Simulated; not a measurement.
Recipe of this trial structure of Tl2Te: random cell by space group and Wyckoff sites (P6/mmm, No. 191). Lengths were set from tabulated atomic sizes, so they are only a guess.

```xyz
3
Lattice="4.3308 0.0000 0.0000 -2.1654 3.7506 0.0000 0.0000 0.0000 7.8377" Properties=species:S:1:pos:R:3 pbc="T T T"
Tl    0.0000    0.0000    1.5595
Tl    0.0000    0.0000    6.2782
Te    0.0000    0.0000    3.9189
```

All numbers below come from DFT PBE, scalar-relativistic, plane waves, PAW. Cutoff 420 eV, Gaussian smearing, Γ-centred meshes. Cell and atoms relax first on a coarse mesh and then on a finer one. In between, the cell is made exact in the group found at 0.06 Å. In metals the finer mesh still leaves noise of several meV/atom or more. The steps can't lower the symmetry of their start. No spin polarisation.

A guess keeps its type if space group and coordination stay and the shape of the cell changes little (axis ratios within about 15 %, angles within 6°); the volume may change.

Problem. Does it keep its structure type, or change into something else?

Solution. It doesn't keep its type. The symmetry stays P6/mmm (No. 191). The volume per atom shrinks by 22.6 %, from 42.4 to 32.8 Å³. The shortest distance goes from 2.36 Å (Tl–Te) to 3.26 Å (Tl–Te). The ratio c/a of the conventional cell changes by a factor of 1.61. Counting neighbours within 15 % of an atom's shortest distance, the start has Te 2, Tl 1 and the end Te 8, Tl 8. In detail, at the end Tl has 1 Te at 3.26 Å and 7 Tl at 3.38–3.39 Å; Te has 2 Tl at 3.26 Å and 6 Te at 3.39 Å.

Space group P6/mmm (No. 191). a = 3.390 Å, b = 3.390 Å, c = 9.903 Å, α = 90.00°, β = 90.00°, γ = 120.00°
```csv
atom,site,symmetry,x,y,z
Tl,2e,6mm,0.0000,0.0000,0.1709
Te,1b,6/mmm,0.0000,0.0000,0.5000
```

The last run used an 18×18×6 mesh (in the run's order of axes) for its 3-atom cell and Gaussian smearing of 0.10 eV. These runs have no spin–orbit coupling, which can matter for Te and Tl. Symmetry constrained the relaxation, so the result can be a saddle point.

Wall time of the runs with 3 atoms in the input, where recorded: PBE single point, 2.6 s; PBE cell relaxation (3 runs), 18 s to 3.5 min each. They ran on one thread of Intel Xeon Platinum 8488C (Sapphire Rapids). Launch command: `dft run input.yaml --threads 1 --pin off --max-ram 2048MiB --backend cpu --events-out ev --progress --plain --runs-dir out`. This isn't a like-for-like benchmark. The hosts were shared, so the times are rough. The program was a development build.
